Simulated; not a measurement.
Free-standing sheet of CaF$_{2}$ (a trial structure of the 1T type), relaxed with PBE+D3(BJ):

```xyz
3
Lattice="3.5921 0.0000 0.0000 -1.7961 3.1109 0.0000 0.0000 0.0000 32.0000" Properties=species:S:1:pos:R:3 pbc="T T F"
Ca    0.0000    0.0000   16.0000
F     0.0000    2.0739   16.9627
F     1.7961    1.0370   15.0373
```

The first numbers come from an electronic-structure code, DFT PBE+D3(BJ), scalar-relativistic, plane waves, PAW. Plane waves to 420 eV, a k mesh through Γ of 6×6×1 on the computed 3-atom cell and Gaussian smearing (0.02 eV); no spin polarisation. The sheet is isolated along c (Coulomb cut-off).

For this level, the band gap on the sampled k points is 7.13 eV. The least direct gap is 7.30 eV. The ionisation potential from the Kohn-Sham band edge is 8.84 eV and the electron affinity from the Kohn-Sham band edge is 1.71 eV.

**Question.** What does r2SCAN give at the same atoms (6×6×1 mesh, 500 eV)?

**Answer.** Band gap on the sampled k points 8.07 eV; least direct gap 8.23 eV; ionisation potential from the Kohn-Sham band edge 9.32 eV; electron affinity from the Kohn-Sham band edge 1.25 eV.

Cost: 2 runs of about 0.79 core-minutes in all, on Arm Neoverse V1 (shared hosts).